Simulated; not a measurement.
## LaPb₃: the change of pressure and energy above given cell with volume ratio

All results are calculated. Plane-wave density functional theory, PAW datasets, Gaussian smearing 0.05 eV: equation of state, the given zero-pressure cell scaled in volume with shape and atoms relaxed.

The cell before it is scaled or strained (space group Pm-3m, No. 221):
```
CELL_PARAMETERS angstrom
4.91250 0.00000 0.00000
0.00000 4.91250 0.00000
0.00000 0.00000 4.91250
ATOMIC_POSITIONS crystal
La 0.00000 0.00000 0.00000
Pb 0.00000 0.50000 0.50000
Pb 0.50000 0.50000 0.00000
Pb 0.50000 0.00000 0.50000
```

Settings of every row: functional r2SCAN; exact exchange fraction 0; fraction rule fixed; exchange screening 0 Å⁻¹; dispersion rVV10; spin treatment none; moment partition spheres; spin axis none; wave cutoff 500 eV; k mesh 6x6x6.

Atom hubbard u: 0 on all atoms.

Limits: no spin-orbit coupling, which matters for these elements.

```
row  volume ratio  V (Å³/atom)  pressure (GPa)  energy above given cell (meV per atom)
  1          0.96       28.453            2.53                                     9.1
  2          0.98       29.046               ?                                       ?
  3             1       29.638            0.02                                       0
  4          1.02       30.231           -1.05                                    1.95
  5          1.04       30.824              -2                                    7.64
```

Question: what pressure and energy above given cell should row 2 give?

Worked fit of pressure. Take u = (V_r/V)^(2/3) − 1 with V_r = 29.934 Å³ an atom, which is twice the finite (Eulerian) strain; such expansions in the strain, on which the Birch-Murnaghan equation of state is built, carry the rest volume and the bulk modulus. The shown rows have u = 0.03441, 0.00665, -0.00656, -0.01934. Least squares give pressure = −0.529 + 80.71 × u + 237.8 × u² GPa; a straight line predicts inner rows, each left out in turn, worse (root mean square 0.1 against 0.0041 GPa). All shown rows lie on it to the printed digit. The pressure vanishes at u = 0.0064, or V = 29.65 Å³ an atom, and there the bulk modulus with shape and atoms relaxed is B = −V dP/dV = (2/3)(1 + u) dP/du = 56.2 GPa. The withheld row has u = 0.02028, so the fit gives −0.529 + 80.71 × (0.02028) + 237.8 × (0.02028)² = 1.21 GPa.

The calculation gave 1.21 GPa. The fit meets it to the printed digit.

Worked fit of energy above given cell. Take u = (V_r/V)^(2/3) − 1 with V_r = 29.934 Å³ an atom, which is twice the finite (Eulerian) strain; such expansions in the strain, on which the Birch-Murnaghan equation of state is built, carry the rest volume and the bulk modulus. The shown rows have u = 0.03441, 0.00665, -0.00656, -0.01934. Least squares give energy above given cell = 0.476 − 147.13 × u + 11558.4 × u² meV per atom; a straight line predicts inner rows, each left out in turn, worse (root mean square 5.1 against 0.024 meV per atom). The rows lie off it by 0.00, -0.01, 0.01, 0.00. Its lowest point lies at u = 0.0064, or V = 29.65 Å³ an atom, and the curvature there gives the bulk modulus with shape and atoms relaxed, B = (4/9)(1 + u)² E″(u)/V = 56.2 GPa. The withheld row has u = 0.02028, so the fit gives 0.476 − 147.13 × (0.02028) + 11558.4 × (0.02028)² = 2.25 meV per atom.

The calculation gave 2.21 meV per atom. The fit lies 0.04 meV per atom (1.8 % of the value, 0.44 % of the column's range) above it; its largest miss of a shown row is 0.01 meV per atom.

Run times: 5 of the runs behind this (inputs of 4 atoms) took 4.8 to 5.8 s of wall time each (median 5 s), on 4 threads of Arm Neoverse V1. Launch command: `dft run input.yaml --threads 4 --pin off --max-ram 6144MiB --backend cpu --events-out ev --progress --plain --runs-dir out`. The hosts were shared with other jobs. The program was a development build.
